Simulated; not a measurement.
The structure comes from a relaxation in the same program, started in the fluorite type, and has space group Fm-3m. Whether it is a known phase or the ground state wasn't checked.

An input for Te2Os and the output that it gave: DFT, PBE, all-electron LAPW, scalar-relativistic.

Command: `dft run input.yaml --threads 1 --pin off --max-ram 3072MiB --backend cpu --events-out ev --progress --plain --runs-dir out` The run took about 83 s on 1 thread of a shared machine.

```yaml
crystal:
  lattice:
    - [0.0, 3.2701172158, 3.2701172158]
    - [3.2701172158, 0.0, 3.2701172158]
    - [3.2701172158, 3.2701172158, 0.0]
  atoms:
    - { symbol: Os, position: [0.0, 0.0, 0.0] }
    - { symbol: Te, position: [0.25, 0.25, 0.25] }
    - { symbol: Te, position: [0.75, 0.75, 0.75] }
kpoints:
  mp_grid: { grid: [10, 10, 10] }
  band_path:
    path:
      - [0.0, 0.0, 0.0]
      - [0.5, 0.0, 0.5]
      - [0.625, 0.25, 0.625]
      - [0.375, 0.375, 0.75]
      - [0.0, 0.0, 0.0]
      - [0.5, 0.5, 0.5]
      - [0.5, 0.25, 0.75]
      - [0.5, 0.0, 0.5]
    npoints: 14
scf:
  occupations: { method: fermi_dirac, width: 0.08 }
hamiltonian:
  xc: pbe
  pseudopotentials: { kind: all_electron, lapw: { basis_error: 0.001 } }
output:
  forces: true
  stress: true
  eigenvalues: true
  populations: true
  dos: { projected: true, de: 0.2, e_range: [-14, 8] }
```

What the program printed:

```
Os: projections on atomic orbitals take those of the free atom 1s2 2s2 2p6 3s2 3p6 3d10 4s2 4p6 4d10 4f14 5s2 5p6 5d6 6s2, of charge +0.00 (hamiltonian.pseudopotentials.projection_atoms)
Te: projections on atomic orbitals take those of the free atom 1s2 2s2 2p6 3s2 3p6 3d10 4s2 4p6 4d10 5s2 5p4, of charge +0.00 (hamiltonian.pseudopotentials.projection_atoms)
LAPW: plane waves up to 8.079 Å⁻¹, error target 1.0e-3 eV per atom; small_component_spin mean_spin; Te in spheres of 1.401 Å, 24 of its electrons in bands, Dirac shells []; Os in spheres of 1.431 Å, 40 of its electrons in bands, Dirac shells []
Engine: dft
Pseudopotentials: kind: all_electron
Pseudopotential: Os, LAPW, valence charge 40, Koelling and Harmon's equation, gaussian nucleus
Pseudopotential: Te, LAPW, valence charge 24, Koelling and Harmon's equation, gaussian nucleus
Functional definition: PBE
  parameter kappa = 0.804
  parameter beta = 0.06672455060314922
  exchange = pbe_x(kappa = kappa, mu = beta*pi^2/3)
  correlation = pbe_c(beta = beta)
Crystal: 3 atoms, lattice volume = 69.939 Å³
Basis set: ecut = 248.69387404087635 eV, 609 PW (Γ), exchange–correlation at level 2
Bands: 53, of which v1, the nominal top of the filled ones, is band 44 counted from 1 (43 counted from 0)
Symmetry: 48 space group operations
Space group: Fm-3m (ITA 225), of the structure as read, at distance tolerance 4.1e-5 Å
k-points: 47 of 1000
Non-local potential: Os, projectors of the file, none
Non-local potential: Te, projectors of the file, none
Initial density: superposition of atomic densities (chi_scale 0.1, normalization cell, long waves kept (reshape's long-wave potential 0.00 eV rms))
Initial wavefunctions: plane waves of lowest kinetic energy (no species holds an atomic orbital)
Functional: x = pbe(κ = 0.804, μ = 0.2195149727645171), c = pbe(β = 0.06672455060314922)
iter 1 solved again at ethr=4.35e-3 eV; its pass at ethr=1.00e-1 eV (dr2=3.83e0 eV) is discarded
SCF iter   1: F=—  HF=-839194.819919 eV  |F-HF|=—  |Δ(HF+E_count)|=         —  Δρ=4.62e-2  dr2=3.83e0  ethr=4.35e-3  ⟨swp⟩=2.0  Hψ=16052  notcnv=0
preconditioner: auto → Kerker (q_TF=auto, 2.835 Å⁻¹)  [metal: Δε(μ)=0.017 eV  Ē_g=10.502 eV  σ=0.080 eV  W_gap=0.05  n_scr=26 (ndim 8)  ℏωp=19.9 eV  f_vac=0.091  D(μ)=0.91/eV (n_scr^D=0)]
iter 2 solved again at ethr=2.29e-4 eV; its pass at ethr=4.35e-3 eV (dr2=2.01e-1 eV) is discarded
SCF iter   2: F=—  HF=-839194.183279 eV  |F-HF|=—  |Δ(HF+E_count)|=   6.37e-1  Δρ=1.95e-2  dr2=2.02e-1  ethr=2.29e-4  ⟨swp⟩=2.0  Hψ=12577  notcnv=0
preconditioner: auto → LDOS  [metal: Δε(μ)=0.070 eV  Ē_g=10.347 eV  σ=0.080 eV  W_gap=0.21  n_scr=26 (ndim 8)  ℏωp=19.9 eV  f_vac=0.091  D(μ)=1.10/eV (n_scr^D=8)  β→1.0]
SCF iter   3: F=—  HF=-839193.894335 eV  |F-HF|=—  |Δ(HF+E_count)|=   2.89e-1  Δρ=7.28e-3  dr2=3.99e-2  ethr=2.29e-4  ⟨swp⟩=2.0  Hψ=7467  notcnv=0
SCF iter   4: F=—  HF=-839193.896896 eV  |F-HF|=—  |Δ(HF+E_count)|=         —  Δρ=2.73e-3  dr2=8.19e-3  ethr=4.54e-5  ⟨swp⟩=2.0  Hψ=7331  notcnv=0
the basis was enlarged: its passes take 542.6 KiB over the memory plan, 1 of 1 planned eigensolver slots
SCF iter   5: F=—  HF=-839193.879967 eV  |F-HF|=—  |Δ(HF+E_count)|=   1.69e-2  Δρ=7.37e-4  dr2=4.55e-4  ethr=9.31e-6  ⟨swp⟩=2.0  Hψ=7311  notcnv=0
SCF iter   6: F=—  HF=-839193.880168 eV  |F-HF|=—  |Δ(HF+E_count)|=   2.01e-4  Δρ=1.49e-4  dr2=3.84e-5  ethr=5.17e-7  ⟨swp⟩=3.0  Hψ=7504  notcnv=0
SCF iter   7: F=—  HF=-839193.880167 eV  |F-HF|=—  |Δ(HF+E_count)|=   1.11e-6  Δρ=1.80e-5  dr2=4.77e-7  ethr=4.36e-8  ⟨swp⟩=2.9  Hψ=7411  notcnv=0
SCF iter   8: F=-839193.880167 eV  HF=-839193.880167 eV  |F-HF|=2.21e-9  |Δ(HF+E_count)|=   3.92e-8  Δρ=7.56e-6  dr2=6.04e-8  ethr=5.42e-10  ⟨swp⟩=3.0  Hψ=7680  notcnv=0
SCF 1 converged in 8 iterations: F = -839193.880167 eV  dr2 = 6.04e-8
NSCF: frozen V_eff on 99 k-points
SCF converged after 8 iterations
Free energy (F): -839193.880167 eV
Harris-Foulkes:  -839193.880167 eV  (|F-HF|=2.21e-9)
Internal energy: -839193.857677 eV  (E = F + TS)
E sigma→0 (E₀):  -839193.868922 eV
Entropy (-TS):   -0.022490 eV (-7.497 meV/atom)
Fermi energy:    18.213956 eV
--- Per-component energies (eV) ---
  E_band       = -4997.120369
  E_kinetic    = 919818.343383
  E_xc         = -18843.245495
  E_electrostatic = -1740168.955565  (all electrons and nuclei)
  E_smearing   = -0.022490  (= −TS)
  E_closure    = 0.000000  (closes the sum)
  E_atoms      = -839177.382878  (free atoms, spherical and without spin; not in F)
  Σ components = -839193.880167   (vs F -839193.880167, Δ=0.00e0)
  Basis errors (estimates in eV, not in F): energy 3.7e-4 per atom: plane waves 3.2e-4 (1.8e-4 summed), levels above the bands 2.5e-43, relativity 7.6e-8, radial functions 4.1e-5, core shells 1.5e-7; eigenvalues (radial functions only) 1.1e-6; not estimated: angular momenta, meshes, grids; target (lapw.basis_error) 1.0e-3; muffin-tin radii Te 1.401 Å, Os 1.431 Å
--- Forces (eV/Å), atoms counted from 1 ---
  atom   1  Os     0.00000000    -0.00000000    -0.00000000
  atom   2  Te    -0.00000000    -0.00000000     0.00000000
  atom   3  Te    -0.00000000    -0.00000000    -0.00000000
  max |Σ_I F_I| component: 2.89e-18 eV/Å
--- Stress (GPa, compression-positive) ---
       -0.005752       0.000000       0.000000
        0.000000      -0.005752       0.000000
        0.000000       0.000000      -0.005752
  P = ⅓ Tr σ = -0.0058 GPa (-0.058 kbar)
--- Band table (eV; the first three rows and the last of 47) ---
  k-point 0: bands = ["-248.8301", "-248.8301", "-248.8301", "-248.7559", "-248.7559", "-142.3231", "-142.3231", "-92.3649", "-92.3649", "-92.3649", "-92.3644", "-92.3644", "-92.3644", "-67.7465", "-28.4184", "-28.3639", "-28.3639", "-28.3639", "-28.3216", "-28.3216", "-28.3216", "-27.2090", "-27.2090", "-27.2090", "-19.7365", "-19.7365", "-19.7056", "-19.7056", "-19.7056", "-19.6855", "-19.6855", "-19.6855", "-19.6633", "-19.6633", "3.4714", "8.6710", "12.2284", "12.2284", "12.2284", "15.9750", "15.9750", "17.7907", "17.7907", "17.7907", "20.1479", "20.1479", "20.1479", "20.7858", "20.7858", "20.7858", "21.4650", "24.1211", "25.6969"]
  k-point 1: bands = ["-248.8301", "-248.8301", "-248.8301", "-248.7559", "-248.7559", "-142.3231", "-142.3231", "-92.3649", "-92.3649", "-92.3649", "-92.3644", "-92.3644", "-92.3644", "-67.7465", "-28.4184", "-28.3639", "-28.3639", "-28.3639", "-28.3216", "-28.3216", "-28.3216", "-27.2091", "-27.2090", "-27.2090", "-19.7347", "-19.7347", "-19.7057", "-19.7051", "-19.7051", "-19.6860", "-19.6860", "-19.6857", "-19.6651", "-19.6651", "3.5670", "8.3843", "12.2913", "12.2913", "12.5979", "15.8013", "15.8013", "17.0910", "17.7565", "17.7565", "19.4091", "19.9014", "19.9014", "21.1506", "21.2811", "21.2811", "22.5590", "24.6449", "25.8594"]
  k-point 2: bands = ["-248.8301", "-248.8301", "-248.8301", "-248.7559", "-248.7559", "-142.3231", "-142.3231", "-92.3649", "-92.3649", "-92.3649", "-92.3645", "-92.3645", "-92.3645", "-67.7465", "-28.4184", "-28.3639", "-28.3639", "-28.3639", "-28.3216", "-28.3216", "-28.3216", "-27.2092", "-27.2090", "-27.2090", "-19.7295", "-19.7295", "-19.7056", "-19.7038", "-19.7038", "-19.6874", "-19.6874", "-19.6868", "-19.6703", "-19.6703", "3.8469", "7.7522", "12.4683", "12.4683", "13.4265", "15.4460", "15.4460", "15.8014", "17.4559", "17.4559", "18.7238", "19.8449", "19.8449", "21.4511", "22.1345", "22.1345", "24.3700", "26.1065", "26.3436"]
  k-point 46: bands = ["-248.8301", "-248.8301", "-248.8301", "-248.7559", "-248.7559", "-142.3231", "-142.3231", "-92.3650", "-92.3650", "-92.3648", "-92.3646", "-92.3644", "-92.3644", "-67.7465", "-28.4184", "-28.3639", "-28.3639", "-28.3639", "-28.3216", "-28.3216", "-28.3216", "-27.2095", "-27.2092", "-27.2090", "-19.7239", "-19.7167", "-19.7064", "-19.7003", "-19.6963", "-19.6956", "-19.6927", "-19.6885", "-19.6831", "-19.6754", "5.7577", "6.1047", "10.6495", "11.6821", "13.7244", "14.5118", "15.1624", "16.2160", "16.8177", "18.2938", "19.0308", "19.7478", "21.1345", "21.9893", "22.9694", "25.2527", "25.9381", "28.0369", "28.2097"]
--- Löwdin populations: 3 sites ---
  site symbol       q [e]
     0     Os     76.0330
     1     Te     51.8037
     2     Te     51.8037
  spilling = 0.001997 (of n_electrons = 180.000000)
```
